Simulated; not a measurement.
The cell below belongs to a search over invented structures; it isn't taken from experiment.

Input and command of a plane-wave DFT calculation:

```yaml
crystal:
  lattice:
    - [4.5326092, 0.0, 0.0]
    - [0.0, 4.5326092, 0.0]
    - [0.0, 0.0, 6.4173243]
  atoms:
    - { symbol: In, position: [0.5, 0.0, 0.766457] }
    - { symbol: In, position: [0.0, 0.5, 0.233543] }
    - { symbol: Sb, position: [0.0, 0.0, 0.5] }
    - { symbol: As, position: [0.5, 0.5, 0.0] }
basis:
  ecutwfc: 420
kpoints:
  mp_grid: { grid: [10, 10, 8] }
hamiltonian:
  xc: pbe
scf:
  occupations: { method: gaussian, width: 0.1 }
output:
  forces: true
  stress: true
  eigenvalues: true
relax:
  adjacent_minimum: "off"
  f_tol: 0.01
  max_steps: 80
  cell: { stress_tol: 0.05 }
```

```bash
dft run input.yaml --threads 1 --pin off --max-ram 3072MiB --backend cpu --events-out ev --progress --plain --runs-dir out
```

Processor: Arm Neoverse V2, 1 thread, on a host shared with other jobs.

Problem. Estimate time, memory and problem size.

Solution. About 86 s, peak memory 0.62 GiB. It solves 34 bands at 105 k points (after reduction by symmetry) with about 2541 plane waves (on the last cell), in 13 SCF iterations over 2 ionic steps.
